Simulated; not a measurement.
**Property card for Sn3GeO8**

These are results of DFT PBE, scalar-relativistic, plane waves, PAW, not measurements.

Cutoff 420 eV; k points 6×6×6 on the computed 12-atom cell (Γ-centred); Gaussian smearing, width 0.02 eV; no spin polarisation.

The structure is relaxed at this level of theory with its symmetry kept, and needn't be the ground state of this composition.

Space group P2 (No. 3), monoclinic, a = 4.693 Å, b = 5.720 Å, c = 5.190 Å, β = 91.3°. Sn on its first site has 6 O at 2.06–2.12 Å; Sn on its second site is surrounded by 6 O at 2.04–2.10 Å; Sn on its third site has 6 O at 2.04–2.18 Å; Ge has 6 O at 1.91–2.00 Å; O on its first site has 1 Ge at 1.94 Å and 2 Sn at 2.06–2.10 Å; O on its second site is surrounded by 1 Ge at 1.91 Å and 2 Sn at 2.11–2.18 Å; 2 more sites not described.

| Property | Result |
| --- | --- |
| Volume per atom | 11.61 Å³ |
| Formation energy from the elements' standard states (uncorrected) | -1.563 eV/atom |
| Kohn–Sham band gap | 0.99 eV |
| Orbital (Löwdin) character of the top 1 eV of the valence band | O 2p 98 % |
| Orbital (Löwdin) character of the lowest 1 eV of the conduction band | Sn 5s 38 %, O 2s 23 %, O 2p 23 %, Ge 4s 11 % |

The cell was found from a structure generator's guess, not taken from experiment. Kohn–Sham gaps at this level usually fall short of measured ones. Löwdin shares on free-atom orbitals overweight diffuse shells in the empty bands.

Wall time of the runs with 12 atoms in the input, where recorded: PBE cell relaxation, 58 s; PBE single point, 1.9 min. They ran on 4 threads of Arm Neoverse V2. Launch command: `dft run input.yaml --threads 4 --pin off --max-ram 8192MiB --backend cpu --events-out ev --progress --plain --runs-dir out`. Each time covers all that its run computed. The hosts were shared, and the program was a development build.
